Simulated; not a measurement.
Na started on a Sr site in cubic perovskite SrTiO3, 40 atoms, charge −1

All numbers come from an electronic-structure code (PAW, plane waves, no spin–orbit coupling) at the single k point (¼, ¼, ¼) without its symmetry partners. The atoms were relaxed with PBEsol in a fixed cell; other functionals are single points on those atoms unless said otherwise. The valence top and gap of the host come from its small cell on a dense mesh, with the band extrema sought between the mesh points, lined up by the mean potential, PBEsol gap 1.85 eV, HSE06 gap 3.37 eV. The charge correction uses an assumed dielectric constant of 300.

Relaxed structure:

```xyz
40
Lattice="7.7828 0.0000 0.0000 0.0000 7.7828 0.0000 0.0000 0.0000 7.7828" Properties=species:S:1:pos:R:3 pbc="T T T"
Sr    0.0403    0.0253    0.0273
Sr    0.0442    0.0141    3.9178
Sr    0.0273    3.9127    0.0344
Sr    0.0477    3.9161    3.9210
Sr    3.9241    0.0324    0.0207
Sr    3.9336    0.0333    3.9234
Sr    3.9301    3.9225    0.0384
Na    3.9895    3.9791    3.9796
Ti    2.0012    1.9883    1.9917
Ti    2.0105    1.9942    5.8579
Ti    2.0038    5.8557    1.9990
Ti    2.0099    5.8574    5.8677
Ti    5.8649    1.9981    1.9984
Ti    5.8800    1.9969    5.8620
Ti    5.8713    5.8668    1.9989
Ti    5.8775    5.8661    5.8697
O     2.0281    1.7916    7.7485
O     1.7845    1.9972    3.8607
O     1.8125    5.9163    7.7523
O     2.0255    5.6986    3.8647
O     5.7039    2.0498    7.7552
O     5.9440    1.7533    3.8674
O     5.9343    5.6714    7.7586
O     5.7301    5.9693    3.8705
O     7.7560    2.0369    1.8049
O     7.7607    1.7721    5.9173
O     7.7614    5.6664    2.0307
O     7.7671    5.9480    5.7020
O     3.8684    1.7465    1.9977
O     3.8744    2.0411    5.7074
O     3.8743    5.9505    1.7822
O     3.8797    5.6862    5.9459
O     1.7869    7.7427    2.0229
O     2.0672    7.7493    5.6912
O     2.0259    3.8549    1.7717
O     1.7647    3.8613    5.9395
O     5.9453    7.7465    1.7804
O     5.6820    7.7528    5.9492
O     5.6923    3.8592    2.0441
O     5.9846    3.8653    5.6984
```

Chemical potentials μ are those of reference phases of the elements at zero temperature by the same functional (the usual solids, diamond for C, grey Sn, and the molecules H2, N2, O2, F2, Cl2, Br2 and S8).

```tsv
functional	E(defect) − E(host) − Σ nμ + q·E_VBM (eV)	monopole (eV)	alignment (eV)	formation energy at E_F = VBM (eV)	moment (μB)	wall time, shared host
PBEsol	3.95	0.01	0.49	4.45	0 (no spin)	9.7 s on NVIDIA GB300 (relaxation)
```

(1) Estimate the formation energy and moment that HSE06 gives on these atoms.

(2) How does the monopole term follow by hand for this cubic cell?

All elements are taken at their own reference at once; growth conditions shift these energies, within the limits that competing phases set.

The ideal cubic host may itself distort, and that gain is in these energies.

One k point and a cell of this size can leave errors of several tenths of an eV in such numbers.

Results:

(1) 5.48 eV at E_F = VBM (4.98 eV before the monopole term 0.01 eV and the alignment 0.49 eV), moment 0 (no spin).

(2) q²·α·e²/(4πε₀)/(2εL) with the Madelung constant α = 2.837 and e²/4πε₀ = 14.40 eV·Å: 1 × 2.837 × 14.40 / (2 × 300 × 7.783) = 0.01 eV.
